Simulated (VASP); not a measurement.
# BAs in VASP: one cell, several levels of theory, part 2 of 2

VASP 6.6.1, plane waves, PAW.

### 3 r2SCAN at this geometry

INCAR

```
ENCUT = 520.000000
SIGMA = 0.010000
EDIFF = 1.00e-07
ALGO = Normal
METAGGA = R2SCAN
PREC = Accurate
IBRION = -1
ISIF = 2
ISMEAR = 0
NBANDS = 11
NELM = 120
NSW = 0
LASPH = .TRUE.
LCHARG = .FALSE.
LWAVE = .FALSE.
LREAL = .FALSE.
```

KPOINTS

```
KPOINTS created by Atomic Simulation Environment
0
Gamma
10 10 10
0 0 0
```

KPOINTS_OPT

```
special points
7
Reciprocal
0.0000000000 0.0000000000 0.0000000000 1
-0.5000000000 -0.5000000000 0.0000000000 1
-0.3750000000 -0.3750000000 0.2500000000 1
-0.3750000000 0.0000000000 0.3750000000 1
0.0000000000 0.0000000000 0.5000000000 1
-0.5000000000 -0.2500000000 0.2500000000 1
0.4218750000 0.4218750000 0.0000000000 1
```

POSCAR

```
B  As
 1.0000000000000000
    -0.0343233001250001    2.3918676037750002    2.3918676037753590
     2.3918676037750002   -0.0343233001250001    2.3918676037753590
     2.3575443036000001    2.3575443036000001   -0.0000000000492827
 B   As
   1   1
Cartesian
 -0.0000000000000580 -0.0000000000000580 -0.0055508510995682
  1.1787721518125580  1.1787721518125580  1.2014846529749272
```

Started as:

```bash
$ mpirun -np 1 vasp_std
```

Printed to the terminal (iteration lines stand in OSZICAR):

```text
POSCAR found type information on POSCAR B As
 POSCAR found :  2 types and       2 ions
 -----------------------------------------------------------------------------
|                                                                             |
|                                                                             |
|     You enforced a specific xc type in the INCAR file but a different       |
|     I HOPE YOU KNOW WHAT YOU ARE DOING!                                     |
|                                                                             |
 -----------------------------------------------------------------------------

 LDA part: xc-table for (None), standard interpolation
 POSCAR, INCAR and KPOINTS ok, starting setup
 FFT: planning ... GRIDC
 FFT: planning ... GRID_SOFT
 FFT: planning ... GRID
 WAVECAR not read
 entering main loop
 Start KPOINTS_OPT (optional k-point list driver)
k-point batch [1-7\7]
```

OSZICAR:

```text
N       E                     dE             d eps       ncg     rms          rms(c)
DAV:   1     0.926396312303E+00    0.92640E+00   -0.39245E+03  3762   0.660E+02
DAV:   2    -0.231060420457E+02   -0.24032E+02   -0.23035E+02  4884   0.107E+02
DAV:   3    -0.238358458418E+02   -0.72980E+00   -0.72819E+00  4691   0.174E+01
DAV:   4    -0.238377478857E+02   -0.19020E-02   -0.19020E-02  4195   0.101E+00
DAV:   5    -0.238377507773E+02   -0.28916E-05   -0.28916E-05  4486   0.425E-02    0.496E+00
DAV:   6    -0.222795944842E+02    0.15582E+01   -0.92390E-01  4038   0.495E+00    0.278E+00
DAV:   7    -0.222469070482E+02    0.32687E-01   -0.18376E-01  4367   0.222E+00    0.969E-01
DAV:   8    -0.222447214713E+02    0.21856E-02   -0.15136E-02  4360   0.927E-01    0.925E-02
DAV:   9    -0.222449191886E+02   -0.19772E-03   -0.41833E-04  4298   0.144E-01    0.455E-02
DAV:  10    -0.222449699689E+02   -0.50780E-04   -0.33411E-05  4173   0.495E-02    0.156E-02
DAV:  11    -0.222449714028E+02   -0.14339E-05   -0.64773E-06  4235   0.216E-02    0.565E-03
DAV:  12    -0.222449719342E+02   -0.53135E-06   -0.20030E-07  4356   0.333E-03    0.749E-04
DAV:  13    -0.222449720885E+02   -0.15440E-06   -0.17084E-08  2127   0.913E-04    0.535E-04
DAV:  14    -0.222449721018E+02   -0.13233E-07   -0.11379E-09  1947   0.262E-04
   1 F= -.22244972E+02 E0= -.22244972E+02  d E =-.225951E-65
       N       E                     dE             ncg
DAV:   1     0.145947751228E+04   -0.19689E+04      154
DAV:   2     0.128796778188E+04   -0.17151E+03      213
DAV:   3     0.128077922871E+04   -0.71886E+01      193
DAV:   4     0.128072462365E+04   -0.54605E-01      189
DAV:   5     0.128072454270E+04   -0.80951E-04      187
DAV:   6     0.128072454248E+04   -0.22323E-06      191
DAV:   7     0.128072454248E+04   -0.50977E-09      178
```

From OUTCAR:

```text
k-points           NKPTS =    171   k-points in BZ     NKDIM =    171   number of bands    NBANDS=     11

   NELECT =       8.0000    total number of electrons

   dimension x,y,z NGX =    28 NGY =   28 NGZ =   28
   dimension x,y,z NGXF=    56 NGYF=   56 NGZF=   56

  energy-cutoff  :      520.00
  volume of cell :       27.36
      direct lattice vectors                 reciprocal lattice vectors
    -0.034323300  2.391867604  2.391867604    -0.206084360  0.206084360  0.209041671
     2.391867604 -0.034323300  2.391867604     0.206084360 -0.206084360  0.209041671
     2.357544304  2.357544304 -0.000000000     0.212085092  0.212085092 -0.209041671

 k-points in reciprocal lattice and weights: KPOINTS created by Atomic Simulation Env
   0.00000000  0.00000000  0.00000000       0.001
   0.10000000  0.00000000 -0.00000000       0.004
   0.20000000  0.00000000 -0.00000000       0.004
   0.30000000  0.00000000  0.00000000       0.004
   0.40000000  0.00000000 -0.00000000       0.004
   0.50000000  0.00000000  0.00000000       0.002
   0.10000000  0.10000000 -0.00000000       0.002
   0.20000000  0.10000000 -0.00000000       0.004
[... 163 more k-points ...]

 E-fermi :   6.2123

 k-point     1 :       0.0000    0.0000    0.0000
  band No.  band energies     occupation
      1     -10.1423      2.00000
      2       5.8719      2.00000
      3       5.9675      2.00000
      4       6.0943      2.00000
      5       9.1943      0.00000
      6       9.3371      0.00000
      7       9.6538      0.00000
      8      11.1665      0.00000
      9      16.3519      0.00000
     10      19.4009      0.00000
     11      19.4179      0.00000

 k-point     2 :       0.1000    0.0000   -0.0000
  band No.  band energies     occupation
      1      -9.9746      2.00000
      2       4.3889      2.00000
      3       5.6349      2.00000
      4       5.7858      2.00000
      5       9.5579      0.00000
      6       9.8587      0.00000
      7      10.0525      0.00000
      8      11.9082      0.00000
      9      16.9604      0.00000
     10      18.3842      0.00000
     11      18.5103      0.00000

 k-point     3 :       0.2000    0.0000   -0.0000
  band No.  band energies     occupation
      1      -9.4806      2.00000
      2       1.9123      2.00000
      3       5.0602      2.00000
      4       5.1877      2.00000
      5       9.5906      0.00000
      6      10.5241      0.00000
      7      10.7767      0.00000
      8      13.6459      0.00000
      9      17.5798      0.00000
     10      17.8764      0.00000
     11      18.0372      0.00000

 k-point     4 :       0.3000    0.0000    0.0000
  band No.  band energies     occupation
      1      -8.6995      2.00000
      2      -0.4545      2.00000
      3       4.5521      2.00000
      4       4.6511      2.00000
      5       9.3595      0.00000
      6      10.9848      0.00000
      7      11.1924      0.00000
      8      15.0768      0.00000
      9      17.8841      0.00000
     10      18.2718      0.00000
     11      18.4055      0.00000

 k-point     5 :       0.4000    0.0000   -0.0000
  band No.  band energies     occupation
      1      -7.7726      2.00000
      2      -2.3730      2.00000
      3       4.2263      2.00000
      4       4.3036      2.00000
      5       9.1834      0.00000
      6      11.0564      0.00000
      7      11.2356      0.00000
      8      15.6058      0.00000
      9      18.7602      0.00000
     10      19.6158      0.00000
     11      20.0225      0.00000

 k-point     6 :       0.5000    0.0000    0.0000
  band No.  band energies     occupation
      1      -7.2399      2.00000
      2      -3.2415      2.00000
      3       4.1155      2.00000
      4       4.1848      2.00000
      5       9.1215      0.00000
      6      11.0310      0.00000
      7      11.2045      0.00000
      8      15.6372      0.00000
      9      19.4986      0.00000
     10      21.0330      0.00000
     11      21.5726      0.00000

 k-point     7 :       0.1000    0.1000   -0.0000
  band No.  band energies     occupation
      1      -9.9130      2.00000
      2       4.9134      2.00000
      3       4.9467      2.00000
      4       5.2585      2.00000
      5       8.9279      0.00000
      6      10.3929      0.00000
      7      10.7323      0.00000
      8      11.8868      0.00000
      9      17.0315      0.00000
     10      17.3461      0.00000
     11      19.6696      0.00000

 k-point     8 :       0.2000    0.1000   -0.0000
  band No.  band energies     occupation
      1      -9.5212      2.00000
      2       2.6884      2.00000
      3       4.6104      2.00000
      4       4.8203      2.00000
      5       9.0949      0.00000
      6      10.7175      0.00000
      7      11.6221      0.00000
      8      12.8301      0.00000
      9      16.5578      0.00000
     10      18.3864      0.00000
     11      19.3131      0.00000

 k-point     9 :       0.3000    0.1000   -0.0000
  band No.  band energies     occupation
      1      -8.8259      2.00000
      2       0.3180      2.00000
      3       4.1099      2.00000
      4       4.2628      2.00000
      5       9.6386      0.00000
      6      10.6916      0.00000
      7      12.1297      0.00000
      8      13.5232      0.00000
      9      17.3715      0.00000
     10      19.0146      0.00000
     11      19.5345      0.00000

 k-point    10 :       0.4000    0.1000   -0.0000
  band No.  band energies     occupation
      1      -7.9201      2.00000
      2      -1.7433      2.00000
      3       3.6732      2.00000
      4       3.8526      2.00000
      5       9.7484      0.00000
      6      10.8542      0.00000
      7      12.0952      0.00000
      8      14.4775      0.00000
      9      18.0403      0.00000
     10      19.7854      0.00000
     11      20.8425      0.00000

 k-point    11 :       0.5000    0.1000    0.0000
  band No.  band energies     occupation
      1      -7.1673      2.00000
      2      -3.0283      2.00000
      3       3.2317      2.00000
      4       3.8633      2.00000
      5       9.7473      0.00000
      6      10.9827      0.00000
      7      11.8373      0.00000
      8      15.5701      0.00000
      9      18.5480      0.00000
     10      20.6824      0.00000
     11      21.5851      0.00000

[... the tables of k-points 12 to 171 left out ...]

  Total        0.0697937      0.0697937      0.0419413      0.7767526     -0.0000000     -0.0000000
  in kB        4.0867192      4.0867192      2.4558401     45.4821837     -0.0000000     -0.0000000
  external PRESSURE =       3.5430929 kB  Pullay stress =       0.0000000 kB

 POSITION                                       TOTAL-FORCE (eV/Angst)
 -----------------------------------------------------------------------------------
      2.35754      2.35754      4.77818        -0.000000     -0.000000     -0.005036
      1.17877      1.17877      1.20148         0.000000      0.000000      0.005036
 -----------------------------------------------------------------------------------
    total drift:                               -0.000000     -0.000000      0.000277

  FREE ENERGIE OF THE ION-ELECTRON SYSTEM (eV)
  ---------------------------------------------------
  free  energy   TOTEN  =       -22.2449721018 eV

  energy  without entropy=      -22.2449721018  energy(sigma->0) =      -22.24497210
```

Hardware: 1 MPI rank of Intel Xeon 6975P-C, shared host.

The levels at the points of KPOINTS_OPT are read from vasprun.xml.

Band energies at the special points (eV, zero at the top of v, the last band that the electrons fill by count):

| point | v−1 | v | c | c+1 |
| --- | --- | --- | --- | --- |
| Γ | -0.13 | 0.00 | 3.10 | 3.24 |
| X | -4.63 | -4.18 | 1.23 | 1.87 |
| U | -6.25 | -3.98 | 1.88 | 6.30 |
| K | -6.30 | -3.79 | 2.17 | 5.84 |
| L | -2.17 | -2.12 | 2.63 | 4.77 |
| W | -5.82 | -5.52 | 5.49 | 6.29 |

Gap with r2SCAN: 1.18 eV, valence top at Γ, conduction bottom at (0.42, 0.42, 0.00). Least direct gap: 3.10 eV. The pressure is 0.35 GPa; the forces vanish within 0.01 eV/Å.

### 4 Results

This closing draws on all 2 parts.

| level | gap (eV) | pressure (GPa) | unnamed code: gap (eV) | unnamed code: pressure (GPa) |
| --- | --- | --- | --- | --- |
| PBE | 1.00 | 2.91 | 1.01 | 2.26 |
| r2SCAN | 1.18 | 0.35 | 1.18 | 0.11 |

What this shows: The gap runs from 1.00 eV (PBE) to 1.18 eV (r2SCAN). At this one volume the pressure spans 0.4 GPa (r2SCAN) to 2.9 GPa (PBE): PBE wants the largest cell and r2SCAN the smallest. The two programs agree on the gap within 0.02 eV, far less than the spread between functionals. Each program uses its own PAW datasets and cutoff. VASP's cell holds 8 valence electrons and the unnamed code's 18.

Wall time of the runs with 2 atoms in the input: PBE single point, 24 s; r2SCAN single point, 1.7 min. They ran on one MPI rank of Intel Xeon 6975P-C. The times give a sense of scale, and aren't a controlled comparison. The machines were shared with other jobs, which can slow a run.
